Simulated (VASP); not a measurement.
# Input and output of a VASP r²SCAN single-point calculation on Na2S (antifluorite)

INCAR

```
NSW = 0
LASPH = .TRUE.
ENCUT = 520
ALGO = Normal
IBRION = -1
SIGMA = 0.01
ISMEAR = 0
ISIF = 2
NBANDS = 17
EDIFF = 1E-7
LCHARG = .FALSE.
PREC = Accurate
METAGGA = R2SCAN
LREAL = .FALSE.
LWAVE = .FALSE.
NELM = 120
```

KPOINTS

```
KPOINTS created by Atomic Simulation Environment
0
Gamma
8 8 8
0 0 0
```

KPOINTS_OPT

```
special points
6
Reciprocal
0.0000000000 0.0000000000 0.0000000000 1
0.5000000000 0.0000000000 0.5000000000 1
0.6250000000 0.2500000000 0.6250000000 1
0.3750000000 0.3750000000 0.7500000000 1
0.5000000000 0.5000000000 0.5000000000 1
0.5000000000 0.2500000000 0.7500000000 1
```

POSCAR

```
S  Na
 1.0000000000000000
     0.0000000000000000    3.2554324508155394    3.2554324508155394
     3.2554324508155394   -0.0000000000000000    3.2554324508155394
     3.2554324508155394    3.2554324508155394   -0.0000000000000000
 S   Na
   1   2
Cartesian
 -0.0000000000000000  0.0000000000000000  0.0000000000000000
  1.6277162254077697  1.6277162254077697  1.6277162254077697
  4.8831486762233096  4.8831486762233087  4.8831486762233087
```

VASP ran with the recommended PBE PAW datasets (20 valence electrons in the cell).

Command

```
mpirun -np 1 vasp_std
```

OSZICAR

```
N       E                     dE             d eps       ncg     rms          rms(c)
DAV:   1     0.146959991693E+03    0.14696E+03   -0.10581E+04   986   0.125E+03
DAV:   2    -0.100195070549E+02   -0.15698E+03   -0.15313E+03  1043   0.340E+02
DAV:   3    -0.214958572269E+02   -0.11476E+02   -0.11409E+02  1253   0.913E+01
DAV:   4    -0.217085671441E+02   -0.21271E+00   -0.21248E+00  1182   0.133E+01
DAV:   5    -0.217128408064E+02   -0.42737E-02   -0.42729E-02  1341   0.188E+00    0.378E+00
DAV:   6    -0.189566296338E+02    0.27562E+01   -0.14682E+00  1120   0.102E+01    0.375E+00
DAV:   7    -0.189406725584E+02    0.15957E-01   -0.52479E-01  1236   0.401E+00    0.233E+00
DAV:   8    -0.189641800693E+02   -0.23508E-01   -0.21660E-02  1072   0.130E+00    0.361E-01
DAV:   9    -0.189657097022E+02   -0.15296E-02   -0.92953E-03  1073   0.664E-01    0.366E-01
DAV:  10    -0.189660655886E+02   -0.35589E-03   -0.98496E-04  1186   0.304E-01    0.398E-01
DAV:  11    -0.189661675295E+02   -0.10194E-03   -0.74920E-04  1197   0.217E-01    0.249E-02
DAV:  12    -0.189661747170E+02   -0.71875E-05   -0.21070E-05  1129   0.373E-02    0.299E-02
DAV:  13    -0.189661732646E+02    0.14524E-05   -0.44922E-06  1174   0.286E-02    0.109E-02
DAV:  14    -0.189661698914E+02    0.33731E-05   -0.23914E-06  1273   0.135E-02    0.907E-03
DAV:  15    -0.189661703844E+02   -0.49295E-06   -0.96593E-08   740   0.272E-03    0.536E-03
DAV:  16    -0.189661709698E+02   -0.58543E-06   -0.78586E-08   780   0.192E-03    0.292E-04
DAV:  17    -0.189661709425E+02    0.27375E-07   -0.44978E-09   595   0.632E-04
   1 F= -.18966171E+02 E0= -.18966171E+02  d E =-.224777E-75
       N       E                     dE             ncg
DAV:   1    -0.130820195051E+01   -0.38718E+04      204
DAV:   2    -0.914868255829E+03   -0.91356E+03      228
DAV:   3    -0.979642914627E+03   -0.64775E+02      235
DAV:   4    -0.981198753551E+03   -0.15558E+01      253
DAV:   5    -0.981223795703E+03   -0.25042E-01      261
DAV:   6    -0.981224900098E+03   -0.11044E-02      262
DAV:   7    -0.981224967005E+03   -0.66907E-04      269
DAV:   8    -0.981224969459E+03   -0.24534E-05      285
DAV:   9    -0.981224969607E+03   -0.14794E-06      239
DAV:  10    -0.981224969612E+03   -0.50791E-08      150
```

From OUTCAR

```
k-points           NKPTS =     29   k-points in BZ     NKDIM =     29   number of bands    NBANDS=     17

   NELECT =      20.0000    total number of electrons

   dimension x,y,z NGX =    36 NGY =   36 NGZ =   36
   dimension x,y,z NGXF=    72 NGYF=   72 NGZF=   72

  energy-cutoff  :      520.00
  volume of cell :       69.00
      direct lattice vectors                 reciprocal lattice vectors
     0.000000000  3.255432451  3.255432451    -0.153589426  0.153589426  0.153589426
     3.255432451  0.000000000  3.255432451     0.153589426 -0.153589426  0.153589426
     3.255432451  3.255432451  0.000000000     0.153589426  0.153589426 -0.153589426

 k-points in reciprocal lattice and weights: KPOINTS created by Atomic Simulation Env
   0.00000000  0.00000000  0.00000000       0.002
   0.12500000  0.00000000  0.00000000       0.016
   0.25000000  0.00000000  0.00000000       0.016
   0.37500000  0.00000000  0.00000000       0.016
   0.50000000  0.00000000  0.00000000       0.008
   0.12500000  0.12500000  0.00000000       0.012
   0.25000000  0.12500000  0.00000000       0.047
   0.37500000  0.12500000  0.00000000       0.047
   ...

 E-fermi :   0.0543

 k-point     1 :       0.0000    0.0000    0.0000
  band No.  band energies     occupation
      1     -23.0974      2.00000
      2     -23.0970      2.00000
      3     -23.0970      2.00000
      4     -23.0453      2.00000
      5     -23.0449      2.00000
      6     -23.0449      2.00000
      7     -10.6505      2.00000
      8      -0.0737      2.00000
      9      -0.0737      2.00000
     10      -0.0737      2.00000
     11       3.0390      0.00000
     12       8.3938      0.00000
     13       8.3938      0.00000
     14       8.3944      0.00000
     15       9.7861      0.00000
     16       9.7861      0.00000
     17      11.8644      0.00000

 k-point     2 :       0.1250    0.0000    0.0000
  band No.  band energies     occupation
      1     -23.0959      2.00000
      2     -23.0954      2.00000
      3     -23.0951      2.00000
      4     -23.0481      2.00000
      5     -23.0473      2.00000
      6     -23.0470      2.00000
      7     -10.6147      2.00000
      8      -0.4205      2.00000
      9      -0.0929      2.00000
     10      -0.0929      2.00000
     11       3.4992      0.00000
     12       8.1887      0.00000
     13       8.4770      0.00000
     14       8.4775      0.00000
     15       9.4307      0.00000
     16       9.4308      0.00000
     17      11.4060      0.00000

 k-point     3 :       0.2500    0.0000    0.0000
  band No.  band energies     occupation
      1     -23.0923      2.00000
      2     -23.0902      2.00000
      3     -23.0898      2.00000
      4     -23.0563      2.00000
      5     -23.0533      2.00000
      6     -23.0530      2.00000
      7     -10.5263      2.00000
      8      -1.0437      2.00000
      9      -0.1380      2.00000
     10      -0.1379      2.00000
     11       4.3977      0.00000
     12       7.7090      0.00000
     13       8.1870      0.00000
     14       8.1873      0.00000
     15       9.7210      0.00000
     16       9.7213      0.00000
     17      10.9878      0.00000

 k-point     4 :       0.3750    0.0000    0.0000
  band No.  band energies     occupation
      1     -23.0865      2.00000
      2     -23.0821      2.00000
      3     -23.0818      2.00000
      4     -23.0668      2.00000
      5     -23.0621      2.00000
      6     -23.0617      2.00000
      7     -10.4348      2.00000
      8      -1.5247      2.00000
      9      -0.1813      2.00000
     10      -0.1812      2.00000
     11       5.1676      0.00000
     12       7.1798      0.00000
     13       7.7729      0.00000
     14       7.7732      0.00000
     15      10.8055      0.00000
     16      10.8058      0.00000
     17      11.3628      0.00000

 k-point     5 :       0.5000    0.0000    0.0000
  band No.  band energies     occupation
      1     -23.0808      2.00000
      2     -23.0744      2.00000
      3     -23.0732      2.00000
      4     -23.0729      2.00000
      5     -23.0712      2.00000
      6     -23.0709      2.00000
      7     -10.3960      2.00000
      8      -1.7003      2.00000
      9      -0.1988      2.00000
     10      -0.1987      2.00000
     11       5.4922      0.00000
     12       6.9082      0.00000
     13       7.6195      0.00000
     14       7.6198      0.00000
     15      12.0056      0.00000
     16      12.0059      0.00000
     17      12.2140      0.00000

 k-point     6 :       0.1250    0.1250    0.0000
  band No.  band energies     occupation
      1     -23.0989      2.00000
      2     -23.0986      2.00000
      3     -23.0875      2.00000
      4     -23.0567      2.00000
      5     -23.0441      2.00000
      6     -23.0438      2.00000
      7     -10.6028      2.00000
      8      -0.4329      2.00000
      9      -0.1465      2.00000
     10      -0.1465      2.00000
     11       3.6371      0.00000
     12       8.0663      0.00000
     13       8.6120      0.00000
     14       8.6124      0.00000
     15       8.6220      0.00000
     16      10.0026      0.00000
     17      12.2129      0.00000

 k-point     7 :       0.2500    0.1250    0.0000
  band No.  band energies     occupation
      1     -23.0987      2.00000
      2     -23.0985      2.00000
      3     -23.0776      2.00000
      4     -23.0689      2.00000
      5     -23.0455      2.00000
      6     -23.0452      2.00000
      7     -10.5321      2.00000
      8      -0.8918      2.00000
      9      -0.2143      2.00000
     10      -0.1984      2.00000
     11       4.3390      0.00000
     12       7.6910      0.00000
     13       7.8888      0.00000
     14       8.6332      0.00000
     15       9.1068      0.00000
     16      10.2536      0.00000
     17      11.7222      0.00000

 k-point     8 :       0.3750    0.1250    0.0000
  band No.  band energies     occupation
      1     -23.0959      2.00000
      2     -23.0939      2.00000
      3     -23.0814      2.00000
      4     -23.0669      2.00000
      5     -23.0518      2.00000
      6     -23.0504      2.00000
      7     -10.4415      2.00000
      8      -1.3597      2.00000
      9      -0.2858      2.00000
     10      -0.2567      2.00000
     11       5.1123      0.00000
     12       6.9837      0.00000
     13       7.8537      0.00000
     14       8.2387      0.00000
     15       9.8604      0.00000
     16      11.2030      0.00000
     17      11.7194      0.00000

 k-point     9 :       0.5000    0.1250    0.0000
  band No.  band energies     occupation
      1     -23.0939      2.00000
      2     -23.0878      2.00000
      3     -23.0859      2.00000
      4     -23.0614      2.00000
      5     -23.0587      2.00000
      6     -23.0564      2.00000
      7     -10.3848      2.00000
      8      -1.6035      2.00000
      9      -0.3768      2.00000
     10      -0.2513      2.00000
     11       5.7146      0.00000
     12       6.4003      0.00000
     13       7.9145      0.00000
     14       7.9975      0.00000
     15      10.8312      0.00000
     16      12.0270      0.00000
     17      12.6675      0.00000

 k-point    10 :      -0.3750    0.1250    0.0000
  band No.  band energies     occupation
      1     -23.0997      2.00000
      2     -23.0796      2.00000
      3     -23.0755      2.00000
      4     -23.0714      2.00000
      5     -23.0688      2.00000
      6     -23.0483      2.00000
      7     -10.3976      2.00000
      8      -1.5481      2.00000
      9      -0.4147      2.00000
     10      -0.2012      2.00000
     11       5.6602      0.00000
     12       6.5050      0.00000
     13       7.8514      0.00000
     14       8.0070      0.00000
     15      10.5979      0.00000
     16      11.6963      0.00000
     17      12.2388      0.00000

 k-point    11 :      -0.2500    0.1250    0.0000
  band No.  band energies     occupation
      1     -23.1021      2.00000
      2     -23.0814      2.00000
      3     -23.0792      2.00000
      4     -23.0680      2.00000
      5     -23.0643      2.00000
      6     -23.0434      2.00000
      7     -10.4718      2.00000
      8      -1.2191      2.00000
      9      -0.3678      2.00000
     10      -0.1334      2.00000
     11       4.9488      0.00000
     12       7.2657      0.00000
     13       7.9329      0.00000
     14       8.0957      0.00000
     15       9.4336      0.00000
     16      11.0177      0.00000
     17      11.6345      0.00000

 ...

  Total       -0.0345266     -0.0345266     -0.0345266      0.0000000      0.0000000      0.0000000
  in kB       -0.8016934     -0.8016934     -0.8016934      0.0000000      0.0000000      0.0000000
  external PRESSURE =      -0.8016934 kB  Pullay stress =       0.0000000 kB

 POSITION                                       TOTAL-FORCE (eV/Angst)
 -----------------------------------------------------------------------------------
      0.00000      0.00000      0.00000        -0.000000      0.000000      0.000000
      1.62772      1.62772      1.62772        -0.000000     -0.000000      0.000000
      4.88315      4.88315      4.88315         0.000000      0.000000     -0.000000
 -----------------------------------------------------------------------------------
    total drift:                                0.000000      0.000000      0.000000

  FREE ENERGIE OF THE ION-ELECTRON SYSTEM (eV)
  ---------------------------------------------------
  free  energy   TOTEN  =       -18.9661709425 eV

  energy  without entropy=      -18.9661709425  energy(sigma->0) =      -18.96617094
```

* gap between bands v and c: 3.11 eV
* least direct gap: 3.11 eV
* pressure: -0.1 GPa

Band v is the last that the valence electrons fill when counted band by band, and c is the next.

The run took about 2 min on one core of a shared host (Intel Xeon Platinum 8488C) and held 0.21 GiB at most.
